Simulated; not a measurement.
# Mg3NiSe4 (Cmmm) at 2 levels of theory

One geometry, relaxed with PBE; plane waves with PAW potentials, scalar-relativistic. Collinear spin, ending at 1.8 μB a primitive cell. Gaps are the least over mesh and band path; pressure is positive in compression.

```
CELL_PARAMETERS angstrom
3.82639 -5.41274 0.00000
3.82639 5.41274 0.00000
0.00000 0.00000 3.82473
ATOMIC_POSITIONS crystal
Mg 0.00000 0.50000 0.00000
Mg 0.50000 0.00000 0.00000
Mg 0.50000 0.50000 0.50000
Ni 0.00000 0.00000 0.50000
Se 0.76784 0.76784 0.00000
Se 0.75510 0.24490 0.50000
Se 0.23216 0.23216 0.00000
Se 0.24490 0.75510 0.50000
```

```
level  cutoff (eV)  k mesh  gap (eV)  pressure (GPa)  largest moment (μB)
  PBE          420  6×6×10         0             0.0                 1.22
```

**Question.** What comes out on the same cell with r2SCAN?

**Answer.**
```tsv
level	cutoff (eV)	k mesh	gap (eV)	pressure (GPa)	largest moment (μB)
r2SCAN	500	6×6×10	0.63	-0.9	1.46
```

The state reached may not be the lowest one. Moments started parallel, and an antiferromagnetic order may lie lower.

Another cell of Mg3NiSe4 relaxed alike, in P-3m1, lies 30 meV/atom lower, so this cell isn't the stable form at this level.

The cell was found from a structure generator's guess, not taken from experiment.

Timing: 4 of the runs behind this (inputs of 8 atoms) took 6 to 13 min of wall time each, on one thread of Intel Xeon at 2.7 GHz. For example: PBE cell relaxation (2 runs), 6 to 9.9 min each; r2SCAN single point, 13 min. Each time covers all that its run computed. The hosts were shared, and the program was a development build.
